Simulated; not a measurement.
**NiF2, rutile type: two electronic states of one cell**

An SCF can end in more than one state. Here NiF2, rutile type, a structure type of another compound, with these elements put in, is run from each state found earlier: which lies lowest, and what else changes?

Program: an electronic-structure code. Level of theory: DFT, PBE, with U_eff = 2.11 eV on Ni d, plane waves, PAW. These are calculated values, not measurements.

## 1. The cell

The structure is tetragonal, space group P4_2/mnm (No. 136). Conventional cell: a = 4.659 Å, b = 4.659 Å, c = 3.063 Å, α = 90.00°, β = 90.00°, γ = 90.00°. Around Ni (site symmetry mmm) lie 6 F at 2.00 Å. Around F (site symmetry m2m) lie 3 Ni at 2.00 Å.

Symmetry-reduced, conventional setting; the input below types the cell that was run:

```cif
data_structure
_symmetry_space_group_name_H-M 'P4_2/mnm'
_symmetry_Int_Tables_number 136
_cell_length_a 4.6591
_cell_length_b 4.6591
_cell_length_c 3.0627
_cell_angle_alpha 90.000
_cell_angle_beta 90.000
_cell_angle_gamma 90.000
_cell_volume 66.48
loop_
_atom_site_label
_atom_site_type_symbol
_atom_site_symmetry_multiplicity
_atom_site_Wyckoff_symbol
_atom_site_fract_x
_atom_site_fract_y
_atom_site_fract_z
_atom_site_occupancy
Ni1 Ni 2 a 0.00000 0.00000 0.00000 1
F1 F 4 f 0.30400 0.30400 0.00000 1
```

The states: A, Ni1 up, Ni2 up (collinear spin); B, Ni1 up, Ni2 down (collinear spin). Each run reads its own saved solution as saved_state.

## 2. State A: the run

The input, input.yaml:

```yaml
crystal:
  lattice:
    - [4.65914348, 0.0, 0.0]
    - [0.0, 4.65914348, 0.0]
    - [0.0, 0.0, 3.06269578]
  atoms:
    - { symbol: Ni, position: [0.0, 0.0, 0.0], spin: 2.0 }
    - { symbol: Ni, position: [0.5, 0.5, 0.5], spin: 2.0 }
    - { symbol: F, position: [0.304, 0.304, 0.0] }
    - { symbol: F, position: [0.696, 0.696, 0.0] }
    - { symbol: F, position: [0.804, 0.196, 0.5] }
    - { symbol: F, position: [0.196, 0.804, 0.5] }
kpoints:
  mp_grid: { grid: [5, 5, 8], shift: [0, 0, 0] }
magnetization:
  spin_polarized: true
scf:
  occupations: { method: fermi_dirac, width: 0.0328 }
  lower_state_search: "off"
  max_iter: 200
hamiltonian:
  pseudopotentials: { kind: paw }
  xc: pbe
  hubbard:
    projectors: all-electron-ortho-atomic
    sites: [{ species: Ni, l: d, u_eff: 2.11 }]
basis:
  ecutwfc: 420
  fft_grid_basis: typed
output:
  forces: true
  stress: true
  eigenvalues: true
  bader: true
  populations: true
  elf: true
  write_potential: true
  volumetric_format: npy
  dos:
    e_range: [-12, 8]
    de: 0.05
    projected: { site_lists: { F: [F], Ni: [Ni] } }
checkpoint:
  read: saved_state
```

Standard output, shortened:

```text
Warning: checkpoint.read: basis.xc_grid differs: saved 1, current 2 (points along each axis for each point of the dense box; where the key is left out runs that use forces, runs that use the stress, dielectric runs by a finite field, finite-displacement phonons, runs of [...]
Warning: RAYON_NUM_THREADS=1 ignored (pool sized by the plan → 1); use --threads N
Ni: projections on atomic orbitals take those of the free atom [Ne] 3s2 3p6 3d8 4s2, of charge +0.00 (hamiltonian.pseudopotentials.projection_atoms); the dataset's partial waves leave at most 1.6e-6 of an orbital's norm unspanned inside its sphere
F: projections on atomic orbitals take those of the free atom [He] 2s2 2p5, of charge +0.00 (hamiltonian.pseudopotentials.projection_atoms); the dataset's partial waves leave at most 1.6e-8 of an orbital's norm unspanned inside its sphere
[...]
Pseudopotentials: kind: paw
Pseudopotential: Ni, paw, valence charge 18, recommended cutoff 420 eV (normal), Ni.paw
Pseudopotential: F, paw, valence charge 7, recommended cutoff 420 eV (normal), F.paw
Functional definition: PBE
[...]
Crystal: 6 atoms, lattice volume = 66.484 Å³
Basis set: ecut = 420 eV, 1275 PW (Γ), exchange–correlation on 64×64×48 points (8 copies of the dense FFT grid, shifted against one another)
Bands: 41, of which v1, the nominal top of the filled ones, is band 32 counted from 1 (31 counted from 0)
Symmetry: 16 space group operations
Space group: P42/mnm (ITA 136), of the structure as read, at distance tolerance 4.1e-5 Å
[...]
Per-site moments (μB) at R_I (Å): [(1.706225661875743, 0.8262635968666556), (1.7062256618757432, 0.8262635968666558), (0.11080258425410655, 0.8262635968666556), (0.11080258425410647, 0.8262635968666558), (0.11080258425410644, 0.8262635968666558), (0.11080258425410648, 0.8262635968666558)]
Free energy (F): -14911.329845 eV
[...]
E sigma→0 (E₀):  -14911.329845 eV
Fermi energy:    7.537023 eV
[...]
--- Forces (eV/Å), atoms counted from 1 ---
  atom   1  Ni     0.00000000    -0.00000000     0.00000000
  atom   2  Ni     0.00000000     0.00000000     0.00000000
  atom   3  F     -0.06105653    -0.06105653     0.00000000
  atom   4  F      0.06105653     0.06105653     0.00000000
  atom   5  F     -0.06105653     0.06105653     0.00000000
  atom   6  F      0.06105653    -0.06105653     0.00000000
[...]
--- Stress (GPa, compression-positive) ---
        5.673291       0.000000       0.000000
        0.000000       5.673291       0.000000
        0.000000       0.000000       7.665042
  P = ⅓ Tr σ = 6.3372 GPa (63.372 kbar)
--- Band table (eV; the first three rows and the last of 60) ---
[...]
Occupation matrices written to <dir>
--- Löwdin populations: 6 sites ---
  site symbol       q [e]    m [muB]
     0     Ni     16.6641     1.7229
     1     Ni     16.6641     1.7229
     2      F      7.6202     0.1370
     3      F      7.6202     0.1370
     4      F      7.6202     0.1370
     5      F      7.6202     0.1370
  spilling = 0.002980 (of n_electrons = 64.000000)
--- Bader charges: 6 sites ---
  site symbol  charge [e]  shift [e]    m [muB]
     0     Ni      1.4298     0.0061     1.7613
     1     Ni      1.4298     0.0061     1.7613
     2      F     -0.7149     0.0031     0.1193
     3      F     -0.7149     0.0031     0.1193
     4      F     -0.7149     0.0031     0.1193
     5      F     -0.7149     0.0031     0.1193
  estimated error of the sums over rays = 2.0e-4 e
```

It took 73 s on 1 thread of an x86-64 CPU, shared host; peak memory 0.5 GiB.

## 3. What state A looks like

States per cell by energy window, from dos.tsv and pdos.tsv (tetrahedra; eV from the Fermi level):

| from | to | total | up | down | F p | Ni d |
| --- | --- | --- | --- | --- | --- | --- |
| -9.0 | -8.0 | 0.03 | 0.03 | 0.00 | 0.02 | 0.00 |
| -8.0 | -7.0 | 2.81 | 2.00 | 0.81 | 2.03 | 0.55 |
| -7.0 | -6.0 | 5.89 | 3.55 | 2.33 | 4.26 | 1.41 |
| -6.0 | -5.0 | 7.20 | 3.04 | 4.16 | 6.00 | 1.05 |
| -5.0 | -4.0 | 5.97 | 2.77 | 3.21 | 4.82 | 1.10 |
| -4.0 | -3.0 | 5.71 | 4.22 | 1.49 | 2.46 | 3.19 |
| -3.0 | -2.0 | 7.68 | 4.53 | 3.16 | 1.72 | 5.87 |
| -2.0 | -1.0 | 4.72 | 1.86 | 2.85 | 1.45 | 3.24 |
| -1.0 | 0.0 | 0.00 | 0.00 | 0.00 | 0.00 | 0.00 |
| 0.0 | 1.0 | 0.00 | 0.00 | 0.00 | 0.00 | 0.00 |
| 1.0 | 2.0 | 2.32 | 0.00 | 2.32 | 0.19 | 2.05 |
| 2.0 | 3.0 | 1.68 | 0.00 | 1.68 | 0.30 | 1.36 |
| 3.0 | 4.0 | 0.09 | 0.06 | 0.03 | 0.01 | 0.00 |
| 4.0 | 5.0 | 0.29 | 0.17 | 0.12 | 0.03 | 0.00 |

On the mesh the valence top lies at -1.13 eV and the conduction bottom at 1.14 eV on this scale.

Gathered by element (positive charge: electrons given up): Löwdin charges also hold the electrons that the projection spills.

| element | atoms | Bader charge (e) | Bader volume (Å³) | Löwdin charge (e) | Bader moment, size (μB) |
| --- | --- | --- | --- | --- | --- |
| Ni | 2 | +1.43 | 8.9 | +1.34 | 1.76 |
| F | 4 | -0.71 | 12.1 | -0.62 | 0.12 |

Löwdin charges rest on a small set of atomic orbitals that misses 0.3 % of the electrons, so they need not add up to the cell's charge and can differ from Bader's even in sign.

Occupation eigenvalues of the Hubbard shells:

| atom | shell | spin | eigenvalues |
| --- | --- | --- | --- |
| Ni1 | d | up | 1.00 1.00 1.00 1.00 1.00 |
| Ni1 | d | down | 0.13 0.13 0.99 1.00 1.00 |
| Ni2 | d | up | 1.00 1.00 1.00 1.00 1.00 |
| Ni2 | d | down | 0.13 0.13 0.99 1.00 1.00 |

The main site moments: Ni1 up, Ni2 up.

## 4. State B: the run

Changes to input.yaml since step 2:

```diff
@@ -7,3 +7,3 @@
     - { symbol: Ni, position: [0.0, 0.0, 0.0], spin: 2.0 }
-    - { symbol: Ni, position: [0.5, 0.5, 0.5], spin: 2.0 }
+    - { symbol: Ni, position: [0.5, 0.5, 0.5], spin: -2.0 }
     - { symbol: F, position: [0.304, 0.304, 0.0] }
@@ -14,2 +14,16 @@
   mp_grid: { grid: [5, 5, 8], shift: [0, 0, 0] }
+  band_path:
+    path:
+      - [0.0, 0.0, 0.0]
+      - [0.0, 0.5, 0.0]
+      - [0.5, 0.5, 0.0]
+      - [0.0, 0.0, 0.0]
+      - [0.0, 0.0, 0.5]
+      - [0.0, 0.5, 0.5]
+      - [0.5, 0.5, 0.5]
+      - [0.0, 0.0, 0.5]
+      - [0.0, 0.5, 0.0]
+      - [0.0, 0.5, 0.5]
+      - [0.5, 0.5, 0.0]
+    npoints: 6
 magnetization:
```

Standard output, shortened:

```text
Warning: checkpoint.read: basis.xc_grid differs: saved 1, current 2 (points along each axis for each point of the dense box; where the key is left out runs that use forces, runs that use the stress, dielectric runs by a finite field, finite-displacement phonons, runs of [...]
Warning: RAYON_NUM_THREADS=1 ignored (pool sized by the plan → 1); use --threads N
Ni: projections on atomic orbitals take those of the free atom [Ne] 3s2 3p6 3d8 4s2, of charge +0.00 (hamiltonian.pseudopotentials.projection_atoms); the dataset's partial waves leave at most 1.6e-6 of an orbital's norm unspanned inside its sphere
F: projections on atomic orbitals take those of the free atom [He] 2s2 2p5, of charge +0.00 (hamiltonian.pseudopotentials.projection_atoms); the dataset's partial waves leave at most 1.6e-8 of an orbital's norm unspanned inside its sphere
[...]
[... 2 set-up lines as earlier in the session ...]
[...]
  atom   4  F      0.08541318     0.08541318     0.00000000
  atom   5  F     -0.08541235     0.08541235     0.00000000
  atom   6  F      0.08541235    -0.08541235     0.00000000
[...]
--- Stress (GPa, compression-positive) ---
        5.398311       0.000019       0.000000
        0.000019       5.398311       0.000000
        0.000000       0.000000       6.648806
  P = ⅓ Tr σ = 5.8151 GPa (58.151 kbar)
--- Band table (eV; the first three rows and the last of 90) ---
[...]
Occupation matrices written to <dir>
--- Löwdin populations: 6 sites ---
  site symbol       q [e]    m [muB]
     0     Ni     16.6759     1.6872
     1     Ni     16.6759    -1.6872
     2      F      7.6149    -0.0477
     3      F      7.6149    -0.0477
     4      F      7.6149     0.0477
     5      F      7.6149     0.0477
  spilling = 0.002947 (of n_electrons = 64.000000)
--- Bader charges: 6 sites ---
  site symbol  charge [e]  shift [e]    m [muB]
     0     Ni      1.4207     0.0061     1.7164
     1     Ni      1.4207     0.0061    -1.7164
     2      F     -0.7103     0.0031    -0.0406
     3      F     -0.7103     0.0031    -0.0406
     4      F     -0.7103     0.0031     0.0406
     5      F     -0.7103     0.0031     0.0406
  estimated error of the sums over rays = 1.8e-4 e
```

Wall time 82 s (1 thread of an x86-64 CPU, shared host); peak memory 0.62 GiB.

## 5. What state B looks like

Counts of states in windows (eV from the Fermi level; tetrahedra), total and projected:

| from | to | total | up | down | F p | Ni d |
| --- | --- | --- | --- | --- | --- | --- |
| -9.0 | -8.0 | 0.02 | 0.01 | 0.01 | 0.01 | 0.00 |
| -8.0 | -7.0 | 3.45 | 1.72 | 1.72 | 2.59 | 0.57 |
| -7.0 | -6.0 | 6.01 | 3.01 | 3.01 | 4.24 | 1.61 |
| -6.0 | -5.0 | 7.17 | 3.58 | 3.58 | 6.08 | 0.94 |
| -5.0 | -4.0 | 5.88 | 2.94 | 2.94 | 4.87 | 0.97 |
| -4.0 | -3.0 | 4.46 | 2.23 | 2.23 | 1.69 | 2.73 |
| -3.0 | -2.0 | 7.53 | 3.76 | 3.76 | 1.99 | 5.45 |
| -2.0 | -1.0 | 5.49 | 2.74 | 2.74 | 1.26 | 4.18 |
| -1.0 | 0.0 | 0.00 | 0.00 | 0.00 | 0.00 | 0.00 |
| 0.0 | 1.0 | 0.00 | 0.00 | 0.00 | 0.00 | 0.00 |
| 1.0 | 2.0 | 3.84 | 1.92 | 1.92 | 0.49 | 3.26 |
| 2.0 | 3.0 | 0.16 | 0.08 | 0.08 | 0.03 | 0.13 |
| 3.0 | 4.0 | 0.11 | 0.05 | 0.05 | 0.01 | 0.00 |
| 4.0 | 5.0 | 0.31 | 0.16 | 0.16 | 0.03 | 0.00 |

On the mesh the valence top lies at -1.45 eV and the conduction bottom at 1.43 eV on this scale.

By element, from the tables in the log (a charge is positive for electrons lost): Löwdin charges also hold the electrons that the projection spills.

| element | atoms | Bader charge (e) | Bader volume (Å³) | Löwdin charge (e) | Bader moment, size (μB) |
| --- | --- | --- | --- | --- | --- |
| Ni | 2 | +1.42 | 9.0 | +1.32 | 1.72 |
| F | 4 | -0.71 | 12.1 | -0.61 | 0.04 |

The Löwdin projection spills 0.3 % of the electrons and depends on the orbitals chosen; where it disagrees with Bader's partition, neither is an observable.

Occupation eigenvalues of the Hubbard shells:

| atom | shell | spin | eigenvalues |
| --- | --- | --- | --- |
| Ni1 | d | up | 0.99 1.00 1.00 1.00 1.00 |
| Ni1 | d | down | 0.14 0.14 1.00 1.00 1.00 |
| Ni2 | d | up | 0.14 0.14 1.00 1.00 1.00 |
| Ni2 | d | down | 0.99 1.00 1.00 1.00 1.00 |

The main site moments: Ni1 up, Ni2 down.

## 6. Comparison

| state | free energy (meV/atom) | largest site moment (μB) | size of the net moment (μB/cell) | gap (eV) | pressure (GPa) | largest force (eV/Å) | SCF cycles |
| --- | --- | --- | --- | --- | --- | --- | --- |
| A | 14.1 | 1.71 | 4.00 | 2.26 | 6.3 | 0.09 | 11 |
| B | 0.0 | 1.67 | 0.00 | 2.83 | 5.8 | 0.12 | 10 |

State B lies lowest, 14.1 meV per atom under state A. Gaps that take in a band path and gaps read on the mesh alone aren't sampled alike. At the same volume their pressures differ by 0.5 GPa. Every run converged, so convergence alone does not show that a state is the lowest.

Keep in mind: gaps of Fe, Co and Ni magnets can come out low on these datasets.
